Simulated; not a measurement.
Computed with an electronic-structure code, DFT PBE, scalar-relativistic, plane waves, PAW. Settings: cutoff 420 eV, Γ-centred meshes spaced at most about 0.3 Å⁻¹, and about 0.25 Å⁻¹ or finer for metals (2π included), Gaussian smearing. No spin polarisation.

Each guess is relaxed in cell and atoms at zero pressure, on a coarse mesh first where it starts far from rest and then on a converged one. The steps can't lower the symmetry of the start, but it can rise. Energies are static (0 K, no zero-point motion).

Two unrelaxed guesses for CdGa2O3:

A.

```
CELL_PARAMETERS angstrom
2.43494 -4.35074 0.00000
2.43494 4.35074 0.00000
0.00000 0.00000 4.02887
ATOMIC_POSITIONS crystal
Cd 0.50000 0.50000 0.00000
Ga 0.00000 0.50000 0.50000
Ga 0.50000 0.00000 0.50000
O 0.17686 0.82314 0.00000
O 0.82314 0.17686 0.00000
O 0.00000 0.00000 0.50000
```

B.

```
CELL_PARAMETERS angstrom
2.59223 1.49662 3.86542
-2.59223 1.49662 3.86542
0.00000 -2.99325 3.86542
ATOMIC_POSITIONS crystal
Cd 0.00000 0.00000 0.00000
Ga 0.62707 0.62707 0.62707
Ga 0.37293 0.37293 0.37293
O 0.00000 0.50000 0.00000
O 0.50000 0.00000 0.00000
O 0.00000 0.00000 0.50000
```

**Question.** Which guess leads to the lower structure, and by how much?

**Answer.** B ends lower, by 0.32 eV/atom. A: Cmmm at 14.2 Å³/atom → Cmmm at 14.3 Å³/atom; B: R-3m at 15.0 Å³/atom → R-3m at 14.1 Å³/atom. Counting O atoms around Cd and Ga (those within 1.25 times the shortest such distance or 1.15 times the sum of covalent radii; a plus sign parts nearer from farther groups), the end of A has Cd 2, Ga 4+2 and the end of B has Cd 6, Ga 3. End of A. Conventional cell: a = 5.309 Å, b = 9.406 Å, c = 3.426 Å. Cd has 2 O at 2.07 Å; Ga is surrounded by 4 O at 2.18 Å, 2 Ga at 2.65 Å and 2 O at 2.70 Å; O on a site of symmetry m2m is surrounded by 1 Cd at 2.07 Å and 4 Ga at 2.18 Å; 1 more site not described. End of B. Conventional cell: a = 5.970 Å, c = 8.250 Å. Around Cd lie 6 O at 2.20 Å and 2 Ga at 2.64 Å; Ga has 3 O at 2.14 Å and 1 Cd at 2.64 Å; O has 2 Ga at 2.14 Å and 2 Cd at 2.20 Å.

Ends held by symmetry can be saddle points. Neither end is the lowest form computed: that has space group P-4m2 (No. 115) and lies 100 meV/atom below the better end. Some types were kept out of the candidates beforehand, so the set may lack a known form.
